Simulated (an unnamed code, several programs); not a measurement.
CuI built on the NiAs prototype, relaxed with r2SCAN in the unnamed code (plane waves, PAW): it is hexagonal, P6_3/mmc (No. 194); a = 4.147 Å, c = 6.336 Å in the conventional setting, 23.60 Å³ an atom. Cu has 6 I at 2.87 Å; I has 6 Cu at 2.87 Å. The cell was then scaled with its shape and fractional coordinates held, which makes it stiffer than a relaxed compression. No spin polarisation. The prototype was imposed, so other structures may be more stable.

| V (Å³/atom) | E (meV/atom) |
| --- | --- |
| 22.181 | 14.90 |
| 23.597 | 0.00 |
| 24.304 | 3.11 |
| 25.012 | 11.70 |

Task: Pass a cubic E = c₀ + c₁u + c₂u² + c₃u³, with u = V − 23.774 Å³, through these points.

Result: c₀ = 0.20, c₁ = +2.280, c₂ = 6.344, c₃ = -0.5520 (meV and Å³).

Task: Where is the minimum, and what bulk modulus follows?

Result: dE/du = 0 at u = -0.176, so V₀ = 23.60 Å³. B = V₀ d²E/dV² = 23.60 × (2c₂ + 6c₃u) = 23.60 × 13.270 = 313 meV/Å³, and 1 meV/Å³ is 0.16022 GPa: 50 GPa. A third-order Birch-Murnaghan fit to all five points gives 23.60 Å³ and 50 GPa.

Task: Predict the energy and the pressure at the withheld volume, 22.889 Å³.

Result: With u = -0.885: E ≈ 3.53 meV and P = −dE/dV ≈ +1.64 GPa. The run gives 3.50 meV and, from its stress, +1.63 GPa.

Cost: 5 of the runs behind this (r2SCAN single point; inputs of 4 atoms) needed 6.5 to 6.9 s of wall time each (median 6.8 s), on 2 threads of Arm Neoverse V1. Launch command: `dft run input.yaml --threads 2 --pin off --max-ram 2764MiB --backend cpu --events-out ev --progress --plain --runs-dir out`. The hosts were shared, so the times are rough. The unnamed code was a development build.
